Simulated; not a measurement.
The calculation used DFT PBE, scalar-relativistic, plane waves, PAW. Settings: cutoff 420 eV, Γ-centred meshes spaced at most about 0.3 Å⁻¹, and about 0.25 Å⁻¹ or finer for metals (2π included), Gaussian smearing. No spin polarisation.

Each guess is relaxed in cell and atoms at zero pressure, on a coarse mesh first where it starts far from rest and then on a converged one. The steps can't lower the symmetry of the start, but it can rise. Energies are static (0 K, no zero-point motion).

Two unrelaxed guesses for HfGa2As2:

A.

```
CELL_PARAMETERS angstrom
-2.14661 2.14661 5.53678
2.14661 -2.14661 5.53678
2.14661 2.14661 -5.53678
ATOMIC_POSITIONS crystal
Hf 0.00000 0.00000 0.00000
Ga 0.61421 0.61421 0.00000
Ga 0.38579 0.38579 0.00000
As 0.75000 0.25000 0.50000
As 0.25000 0.75000 0.50000
```

B.

```
CELL_PARAMETERS angstrom
4.09620 0.00000 0.00000
-2.04810 3.54742 0.00000
0.00000 0.00000 7.49694
ATOMIC_POSITIONS crystal
Hf 0.00000 0.00000 0.50000
Ga 0.00000 0.00000 0.85642
Ga 0.00000 0.00000 0.14358
As 0.33333 0.66667 0.00000
As 0.66667 0.33333 0.00000
```

Question: Do they relax into the same structure? If not, which is lower?

Answer: No. A ends lower, by 0.75 eV/atom. A: I4/mmm at 20.4 Å³/atom → I4/mmm at 20.2 Å³/atom; B: P6/mmm at 21.8 Å³/atom → P6/mmm at 28.4 Å³/atom. Counting As atoms around Ga and Hf (those within 1.25 times the shortest such distance or 1.15 times the sum of covalent radii, 1.27 where that leaves under three; the shortest distance is added where it exceeds 1.18 times the sum of covalent radii), the end of A has Hf 8 from 4.0 Å, Ga 4 from 2.9 Å and the end of B has Hf 12 from 5.0 Å, Ga 6 from 3.0 Å. The end of B holds As–As nets (shortest 2.50 Å); in the end of A the shortest As–As distance is 2.68 Å, near bonding range too. End of A. Conventional cell: a = 3.789 Å, c = 14.057 Å. Hf has 8 Ga at 2.96 Å; Ga is surrounded by 1 Ga at 2.54 Å, 4 As at 2.94 Å and 4 Hf at 2.96 Å; As is surrounded by 4 As at 2.68 Å and 4 Ga at 2.94 Å. End of B. Conventional cell: a = 4.329 Å, c = 8.737 Å. Hf has 2 Ga at 2.76 Å; Ga has 1 Hf at 2.76 Å, 6 As at 2.97 Å and 1 Ga at 3.22 Å; As is surrounded by 3 As at 2.50 Å and 6 Ga at 2.97 Å.

Ends held by symmetry can be saddle points. Neither end is the lowest form computed: that has space group P-3m1 (No. 164) and lies 0.56 eV/atom below the better end. Even the lowest of the cells shown lies +0.21 eV/atom against the elements. These runs have no spin–orbit coupling, which can matter for Hf. Some candidate types were left out of the draw beforehand, so a known form may be missing.
